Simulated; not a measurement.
Input

```yaml
crystal:
  lattice:
    - [-1.6054252206, 1.6054252206, 1.6054252206]
    - [1.6054252206, -1.6054252206, 1.6054252206]
    - [1.6054252206, 1.6054252206, -1.6054252206]
  atoms:
    - { symbol: As, position: [0.0, 0.0, 0.0] }
hamiltonian:
  xc: r2scan
  pseudopotentials:
    kind: paw
    paw:
      As: "pseudopotentials/As.paw"
basis:
  ecutwfc: 500
  fft_grid_basis: typed
kpoints:
  mp_grid: { grid: [15, 15, 15], shift: [0, 0, 0] }
magnetization:
  spin_polarized: false
scf:
  occupations: { method: fermi_dirac, width: 0.1 }
  lower_state_search: "off"
output:
  stress: true
```

and its output:

```
Engine: dft, x86_64-unknown-linux-gnu
Pseudopotentials: kind: paw
Pseudopotential: As, paw, valence charge 15, recommended cutoff 500 eV (meta_gga) 
Functional definition: r2SCAN
  parameter k0 = 0.174
  parameter k1 = 0.065
  parameter a1 = 4.9479
  exchange = r2scan_x(k0 = k0, k1 = k1, a1 = a1)
  correlation = r2scan_c
Crystal: 1 atoms, lattice volume = 16.551 Å³
Basis set: ecut = 500 eV, 429 PW (Γ), exchange–correlation on 96×96×96 points (64 copies of the dense FFT grid, shifted against one another)
Bands: 12, of which v1, the nominal top of the filled ones, is band 8 counted from 1 (7 counted from 0)
Symmetry: 48 space group operations
Space group: Im-3m (ITA 229), of the structure as read, at distance tolerance 2.5e-5 Å
k-points: 120 of 3375
Non-local potential: As, projectors of the file, l = 0: 2, l = 1: 2, l = 2: 3, l = 3: 1
PAW form: soft (Blöchl's): semilocal exchange-correlation on the pseudo side does not see the compensation charge
PAW frozen core: As, regenerated for the run's functional (the file was generated under x = pbe(κ = 0.804, μ = 0.2195149727645171), c = pbe(β = 0.06672455060314922))
PAW one-centre angular grid: As, 590 points (default); XC on 160 Gauss nodes
Initial density: superposition of atomic densities (neutral atoms: chi_scale 0, normalization atom), corrected by the library's trained network
Initial wavefunctions: pseudopotential atomic-orbital guess
Functional: x = r2scan, c = r2scan; τ floored in thin density (d = 2e-4 eV/Å³)
SCF iter   1: F=-4863.875216 eV  HF=-4863.856742 eV  |F-HF|=1.85e-2  |Δ(HF+E_count)|=         —  Δρ=2.90e-3  dr2=8.26e-4  dr2_τ=1.30e-3  ethr=1.77e-3  ⟨swp⟩=5.2  Hψ=8773  notcnv=0
SCF iter   2: F=-4863.879803 eV  HF=-4863.878798 eV  |F-HF|=1.01e-3  |Δ(HF+E_count)|=   2.21e-2  Δρ=2.18e-3  dr2=4.85e-4  dr2_τ=7.82e-6  ethr=5.51e-6  ⟨swp⟩=2.0  Hψ=4297  notcnv=0  defer=23
SCF iter   3: F=-4863.879988 eV  HF=-4863.879777 eV  |F-HF|=2.11e-4  |Δ(HF+E_count)|=   9.79e-4  Δρ=1.10e-3  dr2=1.25e-4  dr2_τ=2.20e-6  ethr=3.23e-6  ⟨swp⟩=2.0  Hψ=2200  notcnv=0  defer=23
SCF iter   4: F=-4863.880034 eV  HF=-4863.880034 eV  |F-HF|=3.19e-7  |Δ(HF+E_count)|=   2.57e-4  Δρ=2.86e-5  dr2=4.89e-8  dr2_τ=5.05e-9  ethr=8.31e-7  ⟨swp⟩=2.0  Hψ=2201  notcnv=0  defer=23
SCF iter   5: F=-4863.880034 eV  HF=-4863.880034 eV  |F-HF|=1.12e-8  |Δ(HF+E_count)|=   1.28e-7  Δρ=5.48e-6  dr2=1.06e-9  dr2_τ=1.40e-10  ethr=3.26e-10  ⟨swp⟩=2.0  Hψ=2324  notcnv=0  defer=23
SCF iter   6: F=-4863.880034 eV  HF=-4863.880034 eV  |F-HF|=5.91e-10  |Δ(HF+E_count)|=   1.25e-8  Δρ=1.07e-6  dr2=1.03e-10  dr2_τ=3.93e-12  ethr=7.04e-12  ⟨swp⟩=1.1  Hψ=4261  notcnv=0
SCF 1 converged in 6 iterations: F = -4863.880034 eV  dr2 = 1.03e-10
SCF converged after 6 iterations
Free energy (F): -4863.880034 eV
Harris-Foulkes:  -4863.880034 eV  (|F-HF|=5.91e-10)
Internal energy: -4863.864487 eV  (E = F + TS)
E sigma→0 (E₀):  -4863.872260 eV
Entropy (-TS):   -0.015547 eV (-15.547 meV/atom)
Fermi energy:    14.888315 eV
--- Per-component energies (eV) ---
  E_band       = -181.366187
  E_kinetic    = 104.437014
  E_local      = -1321.293329  (includes V_loc(G=0)·N_el)
  E_nonlocal   = -670.343593
  E_hartree    = 782.777529
  E_xc         = -75.162457
  E_vxc        = -86.108425  (∫ρ·V_xc dr)
  E_paw        = -1846.731409  (= ΣΔE_a)
  E_vpaw       = 221.741491  (= ΣTr[D̂ρ^β])
  E_aug_tail   = -0.000006  (compensation charges beyond the density's cutoff)
  E_vtau       = 4.645827  (kinetic-family band-sum trace: ∫τ·v_τ [+ j·A + Jᵃ·Aᵃ] dr)
  E_ewald      = -1836.090827
  E_core_change = -1.457408  (= ΣΔE_core)
  E_smearing   = -0.015547  (= −TS)
  E_closure    = 0.000000  (closes the sum)
  Σ components = -4863.880034   (vs F -4863.880034, Δ=0.00e0)
--- Stress (GPa, compression-positive) ---
       14.313102      -0.000000       0.000000
       -0.000000      14.313102       0.000000
       -0.000000       0.000000      14.313102
  P = ⅓ Tr σ = 14.3131 GPa (143.131 kbar)
```

Launched by

```sh
dft run input.yaml --threads 1 --pin off --max-ram 3584MiB --backend cpu --events-out ev --progress --plain --runs-dir out
```

On 1 thread of Intel(R) Xeon(R) Platinum 8259CL CPU @ 2.50GHz (Skylake/Cascade Lake) (shared host) this took about 3.9 s of wall time and 3.9 s of CPU time.
